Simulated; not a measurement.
Input

```yaml
crystal:
  lattice:
    - [3.0372253606, 0.0, 0.0]
    - [-1.5186126803, 2.6303143193, 0.0]
    - [0.0, 0.0, 11.4022262634]
  atoms:
    - { symbol: Nd, position: [0.0, 1.0, 1.0], spin: 3.342, spin_axis: [0, 0, 1] }
    - { symbol: Nd, position: [0.0, 0.0, 0.5], spin: 3.342, spin_axis: [0, 0, 1] }
    - { symbol: Nd, position: [0.3333333333, 0.6666666667, 0.75], spin: -3.295, spin_axis: [0, 0, 1] }
    - { symbol: Nd, position: [0.6666666667, 0.3333333333, 0.25], spin: -3.295, spin_axis: [0, 0, 1] }
hamiltonian:
  xc: lda
  pseudopotentials:
    kind: paw_fr
    paw:
      Nd: "pseudopotentials/Nd.paw"
basis:
  ecutwfc: 420
  fft_grid_basis: typed
kpoints:
  mp_grid: { grid: [12, 12, 3], shift: [0, 0, 0] }
magnetization:
  noncollinear: true
  spin_orbit: true
scf:
  occupations: { method: fermi_dirac, width: 0.05 }
```

and its output:

```
Warning: the record states the generating functional pbe (its physics header spells it `PBE`), which answers neither for hamiltonian.xc's functional nor for the lda family's — results may be inconsistent (PPs are generated against a specific XC)
band count auto-derived: 118, from the close of a first SCF at 68 (N_el = 56.0; filled up to band 56; 68 by the electrons, moments and atoms)
Engine: dft, x86_64-unknown-linux-gnu
Pseudopotentials: kind: paw_fr
Pseudopotential: Nd, paw_fr, valence charge 14, recommended cutoff 420 eV (normal) 
Functional definition: SPW92
  exchange = slater_x
  correlation = pw_c
Crystal: 4 atoms, lattice volume = 91.091 Å³
Basis set: ecut = 420 eV, 1743 PW (Γ)
Bands: 68, of which v1, the nominal top of the filled ones, is band 56 counted from 1 (55 counted from 0)
Symmetry: 12 space group operations + 12 with time reversal
Magnetic group: BNS 194.270 (UNI 1500), of the structure as read, at distance tolerance 4.5e-5 Å
k-points: 38 of 432 (time reversal used)
Projection manifold: j_resolved (fully-relativistic pseudo-atomic orbitals)
Non-local potential: Nd, projectors of the file, l = 0: 3, l = 1: 4, l = 2: 4, l = 3: 6
PAW form: soft (Blöchl's): semilocal exchange-correlation on the pseudo side does not see the compensation charge
PAW frozen core: Nd, regenerated for the run's functional, and the local potential with it (the file was generated under x = pbe(κ = 0.804, μ = 0.2195149727645171), c = pbe(β = 0.06672455060314922))
PAW one-centre angular grid: Nd, 590 points (default); XC on 64 Gauss nodes
Initial density: superposition of atomic densities (chi_scale 0.1, normalization cell)
Starting moments: Σ|m| = 13.274 μB on 4 of 4 sites
Initial wavefunctions: pseudopotential atomic-orbital guess
Functional: x = slater, c = lda
SCF iter   1: F=—  HF=-28602.546242 eV  |F-HF|=—  |Δ(HF+E_count)|=         —  Δρ=2.01e-1  dr2=1.73e1  dr2_m=8.45e0  ethr=3.10e-3  |M|=3.79e-1 ∫|m|=9.99e0 μB  |m|>n=0.0e0 m-floor=0.0e0 τ_xc=9.2e-49  β_m=0.30  ⟨swp⟩=4.1  Hψ=14365  notcnv=0
spin=Noncollinear: Kerker preconditioning applied to the charge; magnetization (m_x, m_y, m_z) channels mix plain (no charge-response kernel on spin).
SCF iter   2: F=—  HF=-28603.389162 eV  |F-HF|=—  |Δ(HF+E_count)|=   8.43e-1  Δρ=3.97e-1  dr2=4.34e1  dr2_m=3.28e1  ethr=3.10e-3  |M|=2.42e0 ∫|m|=1.60e1 μB  |m|>n=0.0e0 m-floor=0.0e0 τ_xc=4.2e-19  β_m=1.00  ⟨swp⟩=3.7  Hψ=7139  notcnv=0
SCF iter   3: F=—  HF=-28605.109653 eV  |F-HF|=—  |Δ(HF+E_count)|=    1.72e0  Δρ=5.16e-1  dr2=3.93e2  dr2_m=4.39e1  ethr=3.10e-3  |M|=1.01e1 ∫|m|=1.37e1 μB  |m|>n=0.0e0 m-floor=0.0e0 τ_xc=7.7e-19  β_m=0.30  ⟨swp⟩=6.0  Hψ=8480  notcnv=0  defer=6
SCF iter   4: F=—  HF=-28602.385737 eV  |F-HF|=—  |Δ(HF+E_count)|=    2.72e0  Δρ=1.78e-1  dr2=4.45e1  dr2_m=5.55e0  ethr=3.10e-3  |M|=4.27e0 ∫|m|=1.36e1 μB  |m|>n=0.0e0 m-floor=0.0e0 τ_xc=4.1e-19  β_m=0.30  ⟨swp⟩=8.6  Hψ=9417  notcnv=0  defer=6
SCF iter   5: F=—  HF=-28616.947453 eV  |F-HF|=—  |Δ(HF+E_count)|=    1.46e1  Δρ=6.41e-1  dr2=6.00e2  dr2_m=5.87e1  ethr=3.10e-3  |M|=1.01e1 ∫|m|=1.23e1 μB  |m|>n=0.0e0 m-floor=0.0e0 τ_xc=4.8e-19  β_m=0.30  ⟨swp⟩=10.8  Hψ=21976  notcnv=1  defer=5
...
  k-point 1: bands = ["-19.0937", "-19.0877", "-19.0832", "-19.0771", "-17.6713", "-17.6612", "-17.6554", "-17.6454", "-1.8407", "-1.8365", "-1.5547", "-1.5515", "-0.7898", "-0.7897", "-0.5763", "-0.5743", "1.7609", "1.7616", "1.8625", "1.8626", "2.5905", "2.5906", "2.7769", "2.7818", "2.7895", "2.7942", "2.8996", "2.9013", "4.0109", "4.0138", "4.0176", "4.0201", "15.6957", "15.7096", "16.3768", "16.3938", "16.8609", "16.8638", "17.0943", "17.1029", "17.6169", "17.6278", "17.6330", "17.6399", "17.9906", "18.0047", "18.0206", "18.0497", "18.1882", "18.1914", "18.1953", "18.1974", "18.4317", "18.4369", "18.4394", "18.4432", "18.4649", "18.4720", "18.5030", "18.5072", "18.6044", "18.6123", "18.6360", "18.6375", "18.8935", "18.8951", "18.8975", "18.8980", "19.0287", "19.0390", "19.0889", "19.0962", "19.4008", "19.4120", "19.4452", "19.4458", "20.0206", "20.0392", "20.0659", "20.0993", "20.1051", "20.1506", "20.1556", "20.1602", "20.3289", "20.3423", "20.3746", "20.3797", "20.3965", "20.4424", "20.4741", "20.4759", "20.4983", "20.5329", "20.5418", "20.5468", "20.8975", "20.9074", "20.9230", "20.9537", "20.9709", "21.0401", "21.0745", "21.1486", "21.1850", "21.1899", "21.2095", "21.2114", "21.2316", "21.2395", "21.4097", "21.5119", "21.5540", "21.5986", "21.6192", "21.7164", "21.7750", "21.8242"]
  k-point 2: bands = ["-19.0560", "-19.0500", "-19.0359", "-19.0300", "-17.6351", "-17.6250", "-17.6049", "-17.5948", "-1.9222", "-1.9179", "-1.2727", "-1.2717", "-1.1022", "-1.1004", "-0.5950", "-0.5915", "1.6199", "1.6205", "1.8865", "1.8895", "2.2521", "2.2607", "2.5794", "2.5839", "2.6119", "2.6234", "2.9500", "2.9512", "3.8100", "3.8122", "3.8166", "3.8191", "15.6899", "15.7009", "17.0250", "17.0307", "17.1311", "17.1319", "17.4525", "17.5565", "17.5707", "17.6087", "17.7106", "17.8090", "18.0194", "18.0615", "18.0702", "18.0907", "18.1761", "18.1796", "18.1956", "18.1987", "18.4205", "18.4297", "18.4322", "18.4416", "18.4482", "18.4547", "18.4811", "18.4886", "18.5835", "18.5897", "18.6058", "18.6227", "18.7525", "18.7573", "18.7587", "18.7614", "18.9846", "19.0884", "19.1648", "19.2645", "19.2769", "19.3868", "19.4174", "19.5576", "19.7084", "19.7486", "19.8931", "20.0125", "20.0870", "20.1438", "20.1727", "20.1879", "20.3029", "20.3071", "20.3273", "20.3765", "20.3928", "20.4551", "20.4609", "20.5092", "20.5170", "20.5770", "20.5983", "20.6388", "20.6578", "20.6628", "20.7824", "20.7939", "20.8199", "20.8502", "20.8795", "20.9020", "20.9824", "21.1473", "21.1631", "21.1761", "21.3215", "21.4226", "21.5311", "21.6310", "21.7355", "21.7957", "22.0352", "22.1736", "22.3454", "22.4073"]
  k-point 37: bands = ["-18.3098", "-18.3096", "-18.3053", "-18.3053", "-16.8638", "-16.8638", "-16.8525", "-16.8522", "-2.5739", "-2.5603", "-2.5444", "-2.5370", "-1.8715", "-1.8646", "-1.8370", "-1.8281", "-0.2090", "-0.2050", "-0.1411", "-0.1109", "0.6867", "0.7017", "0.9579", "0.9774", "1.2926", "1.3058", "1.5626", "1.5660", "1.9882", "1.9956", "2.0637", "2.0923", "16.5401", "16.5438", "16.5826", "16.6089", "17.1992", "17.5398", "17.6255", "17.6784", "17.6924", "17.7984", "17.8490", "17.8965", "17.8970", "17.8984", "17.9107", "18.0547", "18.1195", "18.1298", "18.1549", "18.1716", "18.2660", "18.2722", "18.3966", "18.3989", "18.4588", "18.5344", "18.5880", "18.7125", "18.8021", "18.8407", "18.8494", "18.8533", "18.8558", "18.8718", "18.9493", "18.9644", "19.1849", "19.2413", "19.3479", "19.4541", "19.6263", "19.6314", "19.6648", "19.8064", "19.9895", "20.0182", "20.0191", "20.0275", "20.1528", "20.1975", "20.2107", "20.2261", "20.2483", "20.2489", "20.3351", "20.3586", "20.3812", "20.4069", "20.5293", "20.5453", "20.6595", "20.6703", "20.6916", "20.7582", "20.7586", "20.7716", "20.7742", "20.8265", "20.8410", "20.9260", "20.9682", "21.0406", "21.1874", "21.2657", "21.4701", "21.5279", "21.5390", "21.6269", "21.7321", "22.0418", "22.8330", "22.9352", "23.0600", "23.1275", "23.1397", "23.2053"]
```

The f occupation was not exhaustively searched.

The run behind this (4 atoms in its input) took 57 s on 4 threads (processor not recorded). The program was a development build.
